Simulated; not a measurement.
An input for a plane-wave PAW code:

```yaml
crystal:
  lattice:
    - [4.0148310865, 0.0, 0.0]
    - [0.0, 4.0148310865, 0.0]
    - [0.0, 0.0, 4.0148310865]
  atoms:
    - { symbol: Sr, position: [0.0, 0.0, 0.0] }
    - { symbol: Te, position: [0.5, 0.5, 0.5] }
basis:
  ecutwfc: 420
  ecutrho_ratio: 4
kpoints:
  mp_grid: { grid: [6, 6, 6] }
hamiltonian:
  xc: pbe
scf:
  occupations: { method: gaussian, width: 0.05 }
output:
  forces: true
  stress: true
  eigenvalues: true
```

Launched as:
```sh
dft run input.yaml --threads 2 --pin off --max-ram 2662MiB --backend cpu --events-out ev --progress --plain --runs-dir out
```

This is a trial structure: the heavier alkaline earths' oxides and chalcogenides take the rock-salt structure.

The output:

```
Pseudopotentials: kind: paw
Pseudopotential: Sr, paw, valence charge 10, recommended cutoff 420 eV (normal), Sr.paw
Pseudopotential: Te, paw, valence charge 16, recommended cutoff 420 eV (normal), Te.paw
Crystal: 2 atoms, lattice volume = 64.715 Å³
Basis set: ecut = 420 eV, 1309 PW (Γ), exchange–correlation on 54×54×54 points (8 copies of the dense FFT grid, shifted against one another)
Bands: 17, of which v1, the nominal top of the filled ones, is band 13 counted from 1 (12 counted from 0)
Symmetry: 48 space group operations
Space group: Pm-3m (ITA 221), of the structure as read, at distance tolerance 4.0e-5 Å
k-points: 20 of 216
Initial density: superposition of atomic densities (neutral atoms: chi_scale 0, normalization atom), corrected by the library's trained network
Initial wavefunctions: pseudopotential atomic-orbital guess
Functional: x = pbe(κ = 0.804, μ = 0.21951), c = pbe(β = 0.06672)
```

```
SCF iter   1: F=—  HF=-10527.165999 eV  |F-HF|=—  |Δ(HF+E_count)|=         —  Δρ=1.18e-3  dr2=1.02e-3  ethr=1.77e-3  ⟨swp⟩=9.2  Hψ=2201  notcnv=0
SCF iter   2: F=—  HF=-10527.167687 eV  |F-HF|=—  |Δ(HF+E_count)|=   1.69e-3  Δρ=6.15e-4  dr2=1.48e-4  ethr=3.93e-6  ⟨swp⟩=3.8  Hψ=901  notcnv=0
SCF iter   3: F=—  HF=-10527.168084 eV  |F-HF|=—  |Δ(HF+E_count)|=   3.97e-4  Δρ=2.57e-4  dr2=3.17e-5  ethr=5.69e-7  ⟨swp⟩=3.0  Hψ=590  notcnv=0
SCF iter   4: F=—  HF=-10527.168189 eV  |F-HF|=—  |Δ(HF+E_count)|=   1.05e-4  Δρ=4.04e-5  dr2=9.22e-7  ethr=1.22e-7  ⟨swp⟩=2.0  Hψ=470  notcnv=0
SCF iter   5: F=-10527.168189 eV  HF=-10527.168189 eV  |F-HF|=9.60e-8  |Δ(HF+E_count)|=   6.83e-7  Δρ=1.13e-5  dr2=5.26e-8  ethr=3.55e-9  ⟨swp⟩=2.0  Hψ=421  notcnv=0
SCF iter   6: F=-10527.168190 eV  HF=-10527.168190 eV  |F-HF|=4.37e-11  |Δ(HF+E_count)|=   1.22e-7  Δρ=1.32e-6  dr2=7.16e-10  ethr=2.02e-10  ⟨swp⟩=4.8  Hψ=1850  notcnv=0
```

```
SCF 1 converged in 6 iterations: F = -10527.168190 eV  dr2 = 7.16e-10
SCF converged after 6 iterations
Free energy (F): -10527.168190 eV
E sigma→0 (E₀):  -10527.168190 eV
Fermi energy:    9.606707 eV
--- Per-component energies (eV) ---
  E_band       = -329.763065
  E_kinetic    = 427.109101
  E_local      = -1877.099735  (includes V_loc(G=0)·N_el)
  E_nonlocal   = -108.112269
  E_hartree    = 958.959471
  E_xc         = -298.887184
  E_vxc        = -267.955329  (∫ρ·V_xc dr)
  E_paw        = -7357.560661  (= ΣΔE_a)
  E_vpaw       = -421.624342  (= ΣTr[D̂ρ^β])
  E_aug_tail   = -0.000191  (compensation charges beyond the density's cutoff)
  E_ewald      = -2271.576722
  E_smearing   =  0.000000  (= −TS)
--- Forces (eV/Å), atoms counted from 1 ---
  atom   1  Sr     0.00000000     0.00000000     0.00000000
  atom   2  Te     0.00000000     0.00000000     0.00000000
--- Stress (GPa, compression-positive) ---
        2.109537       0.000000       0.000000
        0.000000       2.109537       0.000000
        0.000000       0.000000       2.109537
  P = ⅓ Tr σ = 2.1095 GPa (21.095 kbar)
--- Band table (eV; the first three rows and the last of 20) ---
  k-point 0: bands = ["-26.6068", "-26.6068", "-26.6068", "-26.6042", "-26.6042", "-26.4949", "-8.4300", "-8.4300", "-8.4300", "-1.8811", "8.6551", "8.6551", "8.6551", "10.1852", "10.1852", "11.3869", "14.1397"]
  k-point 1: bands = ["-26.6070", "-26.6070", "-26.6068", "-26.6042", "-26.6032", "-26.4920", "-8.4941", "-8.4237", "-8.4237", "-1.7083", "7.1729", "8.5876", "8.5876", "10.3665", "11.0245", "12.6524", "14.2217"]
  k-point 2: bands = ["-26.6075", "-26.6075", "-26.6067", "-26.6041", "-26.6012", "-26.4862", "-8.6179", "-8.4112", "-8.4112", "-1.3224", "5.5488", "8.4473", "8.4473", "10.8315", "12.4577", "14.3041", "14.4010"]
  k-point 19: bands = ["-26.6088", "-26.6088", "-26.6088", "-26.5981", "-26.5981", "-26.4616", "-8.5749", "-8.5749", "-8.5749", "-0.3647", "5.9061", "5.9061", "5.9061", "12.8218", "12.8218", "12.8218", "15.8585"]
```

In short (PBE): pressure 2.1 GPa, gap on the mesh 0.39 eV.

These numbers lack spin–orbit coupling. The k-mesh is coarse, so small energy differences aren't converged.

Cost: of two timed runs behind this (inputs of 2 atoms), the shorter needed 1.4 s of wall time and the longer 24 s, on 2 threads (processor not recorded). Among them: PBE single point, 1.4 s. The program was a development build.
